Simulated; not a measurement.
Computed with an electronic-structure code, DFT PBE, scalar-relativistic, plane waves, PAW. All cells share a 420 eV cutoff and Γ-centred k meshes spaced at most about 0.3 Å⁻¹ (about 0.25 or finer for metals, 2π included). No spin polarisation.

Temperature and zero-point effects are left out.

Compare these two cells of Be2B3, each relaxed at this level.

1.

```
CELL_PARAMETERS angstrom
2.07802 -3.24056 0.00000
2.07802 3.24056 0.00000
0.00000 0.00000 2.83993
ATOMIC_POSITIONS crystal
Be 0.72997 0.27003 0.50000
Be 0.27003 0.72997 0.50000
B 0.50000 0.50000 0.00000
B 0.78720 0.78720 0.50000
B 0.21280 0.21280 0.50000
```

2.

```
CELL_PARAMETERS angstrom
2.97017 0.00000 0.00000
0.00000 5.87483 0.00000
0.00000 0.00000 4.27831
ATOMIC_POSITIONS crystal
Be 0.50000 0.00000 0.66598
Be 0.50000 0.50000 0.68302
Be 0.00000 0.72524 0.32313
Be 0.00000 0.27476 0.32313
B 0.50000 0.25033 0.99994
B 0.50000 0.74967 0.99994
B 0.50000 0.00000 0.20921
B 0.50000 0.50000 0.20864
B 0.00000 0.21041 0.79338
B 0.00000 0.78959 0.79338
```

Question: Which form is favoured at zero pressure, and by what margin per atom?

Answer: Cell 1 is lower, by 39 meV/atom. Cell 1 has space group Cmmm (No. 65), 7.6 Å³/atom and no gap on its mesh; cell 2 has space group Pmm2 (No. 25), 7.5 Å³/atom and no gap. Counting B atoms around Be (those within 1.25 times the shortest such distance or 1.15 times the sum of covalent radii, 1.27 where that leaves under three; a plus sign parts nearer from farther groups; a slash parts the counts of unlike sites), cell 1 has Be 6 and cell 2 has Be 3+5/5+3/7+1. Cell 1 and cell 2 both hold B–B nets. Even the lower one lies +0.26 eV/atom against the reference forms of the elements (uncorrected), so neither is stable at this level. Origin: cell 1, invented; cell 2, invented, then shaken at random and relaxed again. The lowest form computed isn't among them: it has space group C2/m (No. 12), 7.7 Å³/atom and lies 235 meV/atom below the best shown.

Cells relaxed within their symmetry can be saddle points. Some structure types and database cells were kept out of the candidates from the start, so a known form may be missing.
